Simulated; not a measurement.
A single-point run of the program (plane waves, PAW) on MgCdSe2, ordered on the wurtzite lattice (P3m1) with 4 atoms a cell, with the lines that name the functional removed. The cell was relaxed with r2SCAN and then strained (isotropic -0.6 % on every length), with the atoms relaxed again with r2SCAN; k points keep the names of the unstrained zone.

```xyz
4
Lattice="4.2561 0.0000 0.0000 -2.1280 3.6859 0.0000 0.0000 0.0000 6.9077" Properties=species:S:1:pos:R:3 pbc="T T T"
Mg    0.0000    2.4572   -0.0310
Cd    2.1280    1.2286    3.4715
Se    0.0000    2.4572    2.5346
Se    2.1280    1.2286    6.1133
```

```
scf.n_extra_bands = 5 over 31 filled bands (N_el = 62.0): the run solves 36 bands
Pseudopotential: Mg, paw, valence charge 10, recommended cutoff 420 eV
Pseudopotential: Cd, paw, valence charge 20, recommended cutoff 420 eV
Pseudopotential: Se, paw, valence charge 16, recommended cutoff 420 eV
Crystal: 4 atoms, lattice volume = 108.363 Å³
Basis set: ecut = 420 eV, 2093 PW (Γ)
Symmetry: 6 space group operations
Space group: P3m1 (ITA 156)
k-points: 69 of 576 (time reversal used)
preconditioner: auto → Resta (q_TF=auto, 2.486 Å⁻¹)  ε∞=3.9  [insulator: Δε(μ)=1.399 eV  σ=0.020 eV  ℏωp=18.2 eV]
SCF 1 converged in 7 iterations: F = -21120.144343 eV  dr2 = 5.13e-8
SCF converged after 7 iterations
Free energy (F): -21120.144343 eV
Fermi energy:    6.808158 eV
--- Per-component energies (eV) ---
  E_band       = -1669.803484
  E_kinetic    = 820.034853
  E_local      = -11005.126749
  E_nonlocal   = -1063.615858
  E_hartree    = 5082.480004
  E_xc         = -415.400866
  E_vxc        = -457.031322
  E_paw        = -8197.768281
  E_vpaw       = -129.033510
  E_ewald      = -6340.746266
--- Forces (eV/Å), atoms counted from 1 ---
  atom   1  Mg      0.00000      0.00000    -0.01515
  atom   2  Cd      0.00000      0.00000      0.00974
  atom   3  Se      0.00000      0.00000    -0.02078
  atom   4  Se      0.00000      0.00000      0.02617
--- Stress (GPa, compression-positive) ---
        2.208411       0.000000       0.000000
        0.000000       2.208411       0.000000
        0.000000       0.000000       2.217819
  P = ⅓ Tr σ = 2.2115 GPa (22.115 kbar)
--- Band table (eV; the first three rows and the last of 69) ---
  k-point 0: bands = […, 2.0961, 5.1275, 5.1275, 5.8977, 6.0855, 6.0855, 7.5112, 9.2088, 12.3104, 12.3104, …]
  k-point 1: bands = […, 2.4871, 4.9981, 5.1765, 5.1765, 6.0258, 6.0258, 8.3200, 9.3721, 12.2208, 12.3313, …]
  k-point 2: bands = […, 3.1621, 4.0508, 5.2334, 5.2334, 5.9583, 5.9583, 8.8864, 9.6130, 11.9430, 12.4335, …]
  k-point 68: bands = […, 2.1190, 2.8266, 3.6347, 3.8785, 5.0168, 5.1978, 9.8693, 10.7350, 11.5378, 12.1745, …]
```

bands.tsv, columns around the gap (it counts bands from 0):
```tsv
# k_distance	band_26	band_27	band_28	band_29	band_30	band_31	band_32	band_33	band_34
# fermi_ev = 6.808158
# [0, 0, 0] at k_distance = 0.000000
# [0.5, 0, 0] at k_distance = 0.852335
# [0.3333333333, 0.3333333333, 0] at k_distance = 1.344430
# [0, 0, 0.5] at k_distance = 2.428622
# [0.5, 0, 0.5] at k_distance = 3.280956
# [0.3333333333, 0.3333333333, 0.5] at k_distance = 3.773052
# levels_relative_to = fermi_ev
0.000	-1.681	-1.681	-0.910	-0.723	-0.723	0.703	2.401	5.502	5.502
0.852	-3.834	-3.180	-2.423	-2.042	-1.406	2.777	3.231	4.107	5.769
1.344	-3.619	-3.608	-2.579	-2.439	-2.333	3.399	4.325	5.506	5.959
2.429	-2.757	-1.575	-1.575	-0.850	-0.850	2.078	2.805	5.135	5.625
3.281	-4.263	-2.135	-2.122	-1.794	-1.784	2.334	2.975	3.954	4.790
3.773	-3.982	-3.173	-2.930	-1.791	-1.610	3.061	3.927	4.730	5.366
```
In order the rows are Γ, M, K, A, L, H.

Question: Which functional gave these numbers?
A. r2SCAN
B. LDA
C. LC-ωPBE
D. PBE

Answer: D. PBE. There is no exchange loop, so no exact exchange. PBE gives a direct gap of 1.43 eV at Γ. The log narrows the family; the member has to be judged from the numbers.

Values at 0 K without nuclear motion; spin polarisation is off, and the phase may be a hypothetical one.

The runs are scalar-relativistic, without spin-orbit coupling.

The PBE single point behind this (4 atoms in its input) took 8 s of wall time on 4 threads (processor not recorded). The program was a development build.
